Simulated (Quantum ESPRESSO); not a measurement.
**Grüneisen parameters and expansion of HfO2 (Fm-3m)**

Aim: how the vibrations of HfO2 shift with volume, and the expansion that follows.

Calculated with Quantum ESPRESSO 7.5; DFT PBEsol, scalar-relativistic, plane waves, GBRV ultrasoft pseudopotentials.

### Step 1. Set-up

Symmetry: Fm-3m, No. 225, cubic system. The conventional cell has a = 5.115 Å, b = 5.115 Å, c = 5.115 Å, α = 90.00°, β = 90.00°, γ = 90.00°. Nearest to Hf lie 8 O at 2.21 Å. Nearest to O lie 4 Hf at 2.21 Å. Farther neighbours and most contacts between anions are not listed.

Coordinates:

```cif
data_structure
_symmetry_space_group_name_H-M 'Fm-3m'
_symmetry_Int_Tables_number 225
_cell_length_a 5.1150
_cell_length_b 5.1150
_cell_length_c 5.1150
_cell_angle_alpha 90.000
_cell_angle_beta 90.000
_cell_angle_gamma 90.000
_cell_volume 133.82
loop_
_atom_site_label
_atom_site_type_symbol
_atom_site_symmetry_multiplicity
_atom_site_Wyckoff_symbol
_atom_site_fract_x
_atom_site_fract_y
_atom_site_fract_z
_atom_site_occupancy
Hf1 Hf 4 a 0.00000 0.00000 0.00000 1
O1 O 8 c 0.25000 0.75000 0.75000 1
```

### Step 2. A first coarse run

A cheap single point shows whether the cell is a metal or an insulator and how far it is from rest; that sets the k-mesh and the occupations of what follows.

The input, probe.in:

```
&control
   calculation = 'scf'
   prefix = 'x'
   outdir = './tmp'
   pseudo_dir = './pseudo'
   tprnfor = .true.
   tstress = .true.
   verbosity = 'high'
/
&system
   ibrav = 0
   nat = 3
   ntyp = 2
   ecutwfc = 45.0
   ecutrho = 270.0
   occupations = 'smearing'
   smearing = 'gaussian'
   degauss = 0.01
/
&electrons
   conv_thr = 1.0d-07
   mixing_beta = 0.7
   electron_maxstep = 100
/
ATOMIC_SPECIES
 Hf    178.4900  Hf.upf
 O      15.9990  O.upf
CELL_PARAMETERS angstrom
     0.000000000    2.557500000    2.557500000
     2.557500000    0.000000000    2.557500000
     2.557500000    2.557500000    0.000000000
ATOMIC_POSITIONS crystal
 Hf     0.000000000   0.000000000   0.000000000
 O      0.250000000   0.250000000   0.250000000
 O      0.750000000   0.750000000   0.750000000
K_POINTS automatic
 6 6 6 0 0 0
```

The run is started by

```sh
$ OMP_NUM_THREADS=1 mpirun -n 4 pw.x -nk 4 -in probe.in > probe.out
```

Output:

```text
Program PWSCF v.7.5

     This program is part of the open-source Quantum ESPRESSO suite
     for quantum simulation of materials; please cite
         "P. Giannozzi et al., J. Phys.:Condens. Matter 21 395502 (2009);
         "P. Giannozzi et al., J. Phys.:Condens. Matter 29 465901 (2017);
         "P. Giannozzi et al., J. Chem. Phys. 152 154105 (2020);
     in publications or presentations arising from this work. More details at

     Message from routine setup:
     using ibrav=0 with symmetry is DISCOURAGED, use correct ibrav instead

     G-vector sticks info
     --------------------
     sticks:   dense  smooth     PW     G-vecs:    dense   smooth      PW
     Sum         859     583    187                16865     9257    1639

     Using Slab Decomposition

     bravais-lattice index     =            0
     lattice parameter (alat)  =       6.8349  a.u.
     unit-cell volume          =     225.7738 (a.u.)^3
     number of atoms/cell      =            3
     number of atomic types    =            2
     number of electrons       =        24.00
     number of Kohn-Sham states=           16
     kinetic-energy cutoff     =      45.0000  Ry
     charge density cutoff     =     270.0000  Ry
     scf convergence threshold =      1.0E-07
     mixing beta               =       0.7000
     number of iterations used =            8  plain     mixing
     Exchange-correlation= SLA  PW   PSX  PSC
                           (   1   4  10   8   0   0   0)

     celldm(1)=   6.834858  celldm(2)=   0.000000  celldm(3)=   0.000000
     celldm(4)=   0.000000  celldm(5)=   0.000000  celldm(6)=   0.000000

     crystal axes: (cart. coord. in units of alat)
               a(1) = (   0.000000   0.707107   0.707107 )
               a(2) = (   0.707107   0.000000   0.707107 )
               a(3) = (   0.707107   0.707107   0.000000 )

     reciprocal axes: (cart. coord. in units 2 pi/alat)
               b(1) = ( -0.707107  0.707107  0.707107 )
               b(2) = (  0.707107 -0.707107  0.707107 )
               b(3) = (  0.707107  0.707107 -0.707107 )

     PseudoPot. # 1 for Hf read from file:
     ./pseudo/Hf.upf
     Pseudo is Ultrasoft + core correction, Zval = 12.0
     Using radial grid of  921 points,  8 beta functions with:
                l(1) =   0
                l(2) =   0
                l(3) =   0
                l(4) =   1
                l(5) =   1
                l(6) =   2
                l(7) =   2
                l(8) =   3
     Q(r) pseudized with  6 coefficients,  rinner =    1.200   1.200   1.200
                                                       1.200   1.200   1.200
                                                       1.200

     PseudoPot. # 2 for O  read from file:
     ./pseudo/O.upf
     Pseudo is Ultrasoft + core correction, Zval =  6.0
     Using radial grid of  737 points,  5 beta functions with:
                l(1) =   0
                l(2) =   0
                l(3) =   1
                l(4) =   1
                l(5) =   2
     Q(r) pseudized with  8 coefficients,  rinner =    0.900   0.900   0.900
                                                       0.900   0.900

     atomic species   valence    mass     pseudopotential
     Hf               12.00   178.49000     Hf( 1.00)
     O                 6.00    15.99900     O ( 1.00)

     48 Sym. Ops., with inversion, found

                                    s                        frac. trans.

      isym =  1     identity

 cryst.   s( 1) = (     1          0          0      )
                  (     0          1          0      )
                  (     0          0          1      )

 cart.    s( 1) = (  1.0000000 -0.0000000  0.0000000 )
                  ( -0.0000000  1.0000000  0.0000000 )
                  ( -0.0000000  0.0000000  1.0000000 )

      isym =  2     180 deg rotation - cart. axis [0,0,1]

 cryst.   s( 2) = (     0          1         -1      )
                  (     1          0         -1      )
                  (     0          0         -1      )

 cart.    s( 2) = ( -1.0000000  0.0000000  0.0000000 )
                  (  0.0000000 -1.0000000  0.0000000 )
                  (  0.0000000 -0.0000000  1.0000000 )

      isym =  3     180 deg rotation - cart. axis [0,1,0]

 cryst.   s( 3) = (     0         -1          1      )
                  (     0         -1          0      )
                  (     1         -1          0      )

 cart.    s( 3) = ( -1.0000000 -0.0000000 -0.0000000 )
                  (  0.0000000  1.0000000 -0.0000000 )
                  (  0.0000000  0.0000000 -1.0000000 )

      isym =  4     180 deg rotation - cart. axis [1,0,0]

 cryst.   s( 4) = (    -1          0          0      )
                  (    -1          0          1      )
                  (    -1          1          0      )

 cart.    s( 4) = (  1.0000000  0.0000000 -0.0000000 )
                  ( -0.0000000 -1.0000000 -0.0000000 )
                  ( -0.0000000 -0.0000000 -1.0000000 )

      isym =  5     180 deg rotation - cart. axis [1,1,0]

 cryst.   s( 5) = (    -1          0          1      )
[...]
cart.    s( 5) = ( -0.0000000  1.0000000 -0.0000000 )
[...]
isym =  6     180 deg rotation - cart. axis [1,-1,0]

 cryst.   s( 6) = (     0         -1          0      )
[...]
cart.    s( 6) = (  0.0000000 -1.0000000 -0.0000000 )
[...]
isym =  7      90 deg rotation - cart. axis [0,0,-1]

 cryst.   s( 7) = (     0          1          0      )
[...]
cart.    s( 7) = (  0.0000000  1.0000000  0.0000000 )
[...]
isym =  8      90 deg rotation - cart. axis [0,0,1]

 cryst.   s( 8) = (     1          0         -1      )
[...]
cart.    s( 8) = ( -0.0000000 -1.0000000  0.0000000 )
[...]
isym =  9     180 deg rotation - cart. axis [1,0,1]

 cryst.   s( 9) = (    -1          1          0      )
[...]
cart.    s( 9) = (  0.0000000  0.0000000  1.0000000 )
[...]
isym = 10     180 deg rotation - cart. axis [-1,0,1]

 cryst.   s(10) = (     0          0         -1      )
[...]
cart.    s(10) = ( -0.0000000  0.0000000 -1.0000000 )
[...]
isym = 11      90 deg rotation - cart. axis [0,1,0]

 cryst.   s(11) = (     0          0          1      )
[...]
cart.    s(11) = ( -0.0000000 -0.0000000  1.0000000 )
[...]
isym = 12      90 deg rotation - cart. axis [0,-1,0]

[...]
1.0000   1.0000   1.0000   1.0000   0.0000   0.0000   0.0000   0.0000

          k =-0.3536-0.3536 0.3536 (  1158 PWs)   bands (ev):

   -49.2673 -18.1701 -17.8215 -17.8215  -5.3981  -4.3659   7.6500   7.6500
     8.8251   9.1568  10.0486  10.0486  16.3465  16.3465  18.6361  20.6161

     occupation numbers
     1.0000   1.0000   1.0000   1.0000   1.0000   1.0000   1.0000   1.0000
     1.0000   1.0000   1.0000   1.0000   0.0000   0.0000   0.0000   0.0000

          k = 0.2357 0.0000-0.0000 (  1162 PWs)   bands (ev):

[...]
occupation numbers
[...]
k = 0.3536 0.1179-0.1179 (  1151 PWs)   bands (ev):

[...]
occupation numbers
[...]
k =-0.2357-0.4714 0.4714 (  1153 PWs)   bands (ev):

[...]
occupation numbers
[...]
k =-0.1179-0.3536 0.3536 (  1144 PWs)   bands (ev):

[...]
occupation numbers
[...]
k = 0.0000-0.2357 0.2357 (  1147 PWs)   bands (ev):

[...]
occupation numbers
[...]
k = 0.4714 0.0000-0.0000 (  1150 PWs)   bands (ev):

[...]
occupation numbers
[...]
k =-0.1179-0.5893 0.5893 (  1149 PWs)   bands (ev):

[...]
occupation numbers
[...]
k =-0.0000-0.4714 0.4714 (  1141 PWs)   bands (ev):

[...]
occupation numbers
[...]
k =-0.7071 0.0000 0.0000 (  1162 PWs)   bands (ev):

[...]
occupation numbers
[...]
k =-0.2357-0.4714 0.7071 (  1151 PWs)   bands (ev):

[...]
occupation numbers
[...]
k =-0.1179-0.3536 0.5893 (  1152 PWs)   bands (ev):

   -49.2642 -18.0837 -17.9891 -17.8651  -4.8885  -4.6279   6.9658   7.0166
     8.7922   9.5027  10.6555  11.1047  16.3896  16.8289  18.6958  19.2699

     occupation numbers
     1.0000   1.0000   1.0000   1.0000   1.0000   1.0000   1.0000   1.0000
     1.0000   1.0000   1.0000   1.0000   0.0000   0.0000   0.0000   0.0000

          k =-0.7071 0.2357 0.0000 (  1154 PWs)   bands (ev):

   -49.2632 -18.1182 -17.9670 -17.8907  -4.8015  -4.6260   6.0706   7.5169
     8.8712   9.8383  10.4708  11.7220  16.1822  17.0646  18.4654  19.1368

     occupation numbers
     1.0000   1.0000   1.0000   1.0000   1.0000   1.0000   1.0000   1.0000
     1.0000   1.0000   1.0000   1.0000   0.0000   0.0000   0.0000   0.0000

     the Fermi energy is    14.1204 ev

!    total energy              =    -223.47684373 Ry
     estimated scf accuracy    <          9.1E-09 Ry
     smearing contrib. (-TS)   =      -0.00000000 Ry
     internal energy E=F+TS    =    -223.47684373 Ry

     The total energy is F=E-TS. E is the sum of the following terms:
     one-electron contribution =     -27.06569405 Ry
     hartree contribution      =      27.86567692 Ry
     xc contribution           =     -89.81010037 Ry
     ewald contribution        =    -134.46672623 Ry

     convergence has been achieved in   9 iterations

     negative rho (up, down):  1.170E-01 0.000E+00

     Forces acting on atoms (cartesian axes, Ry/au):

     atom    1 type  1   force =    -0.00000000   -0.00000000    0.00000000
     atom    2 type  2   force =     0.00000000   -0.00000000    0.00000000
     atom    3 type  2   force =     0.00000000    0.00000000   -0.00000000
     The non-local contrib.  to forces
     atom    1 type  1   force =     0.00000000    0.00000000    0.00000000
     atom    2 type  2   force =    -0.00000000    0.00000000    0.00000000
     atom    3 type  2   force =     0.00000000   -0.00000000   -0.00000000
     The ionic contribution  to forces
     atom    1 type  1   force =    -0.00000000   -0.00000000   -0.00000000
     atom    2 type  2   force =    -0.00000000   -0.00000000   -0.00000000
     atom    3 type  2   force =     0.00000000    0.00000000   -0.00000000
     The local contribution  to forces
     atom    1 type  1   force =    -0.00000000    0.00000000   -0.00000000
     atom    2 type  2   force =     0.00000000    0.00000000    0.00000000
     atom    3 type  2   force =     0.00000000    0.00000000    0.00000000
     The core correction contribution to forces
     atom    1 type  1   force =     0.00000000    0.00000000   -0.00000000
     atom    2 type  2   force =     0.00000000   -0.00000000    0.00000000
     atom    3 type  2   force =    -0.00000000   -0.00000000    0.00000000
     The Hubbard contrib.    to forces
     atom    1 type  1   force =     0.00000000    0.00000000    0.00000000
     atom    2 type  2   force =     0.00000000    0.00000000    0.00000000
     atom    3 type  2   force =     0.00000000    0.00000000    0.00000000
     The SCF correction term to forces
     atom    1 type  1   force =     0.00000000   -0.00000000   -0.00000000
     atom    2 type  2   force =    -0.00000000    0.00000000    0.00000000
     atom    3 type  2   force =     0.00000000   -0.00000000    0.00000000

     Total force =     0.000000     Total SCF correction =     0.000000

     Computing stress (Cartesian axis) and pressure

     negative rho (up, down):  1.170E-01 0.000E+00
          total   stress  (Ry/bohr**3)                   (kbar)     P=     -123.29
  -0.00083808   0.00000000  -0.00000000         -123.29        0.00       -0.00
   0.00000000  -0.00083808  -0.00000000            0.00     -123.29       -0.00
  -0.00000000  -0.00000000  -0.00083808           -0.00       -0.00     -123.29

     kinetic stress (kbar)  28027.78     -0.00     -0.00
                               -0.00  28027.78     -0.00
                               -0.00     -0.00  28027.78

     local   stress (kbar)  11056.24     -0.00      0.00
                               -0.00  11056.24      0.00
                                0.00      0.00  11056.24

     nonloc. stress (kbar)  -7963.07     -0.00      0.00
                               -0.00  -7963.07     -0.00
                                0.00      0.00  -7963.07

     hartree stress (kbar)   6052.05      0.00      0.00
                                0.00   6052.05      0.00
                                0.00      0.00   6052.05

     exc-cor stress (kbar)  33961.26     -0.00      0.00
                               -0.00  33961.26      0.00
                                0.00      0.00  33961.26

     corecor stress (kbar) -42053.20     -0.00     -0.00
                               -0.00 -42053.20     -0.00
                               -0.00     -0.00 -42053.20

     ewald   stress (kbar) -29204.36      0.00      0.00
                                0.00 -29204.36      0.00
                                0.00      0.00 -29204.36

     hubbard stress (kbar)      0.00      0.00      0.00
                                0.00      0.00      0.00
[...]
DFT-D   stress (kbar)      0.00      0.00      0.00
[...]
XDM     stress (kbar)      0.00      0.00      0.00
[...]
dft-nl  stress (kbar)      0.00      0.00      0.00
                                0.00      0.00      0.00
                                0.00      0.00      0.00

     TS-vdW  stress (kbar)      0.00      0.00      0.00
                                0.00      0.00      0.00
                                0.00      0.00      0.00

     MDB     stress (kbar)      0.00      0.00      0.00
                                0.00      0.00      0.00
                                0.00      0.00      0.00

     3D-RISM stress (kbar)      0.00      0.00      0.00
                                0.00      0.00      0.00
                                0.00      0.00      0.00

     Writing all to output data dir ./tmp/x.save/ :
     XML data file, charge density, pseudopotentials, collected wavefunctions

   JOB DONE.
```

It took 3.4 s on 4 MPI ranks of Arm Neoverse V1, shared host; 13 s of CPU time.

A gap read on the k-mesh alone can miss the band edges.

This step gave:

- volume per atom: 11.15 Å³
- pressure: -12.33 GPa
- gap on the k-mesh: 3.643 eV

The start is under -12 GPa at this level and looks like an insulator or semiconductor on this mesh.

[end of part 1 of 8]

[Logs are printed without paths, hosts, clocks, repeated set-up lines and the standing remarks that a program may print on its own settings, such as how far it seeks lower states.]

[Hosts, paths, dates, database ids (printed as entryN), source tags and the programs' standing remarks are cut or masked in the printed files.]

[A step with changed settings may run another functional than the one named; its input shows which.]

[Of the runs on displaced cells, only some may be shown.]
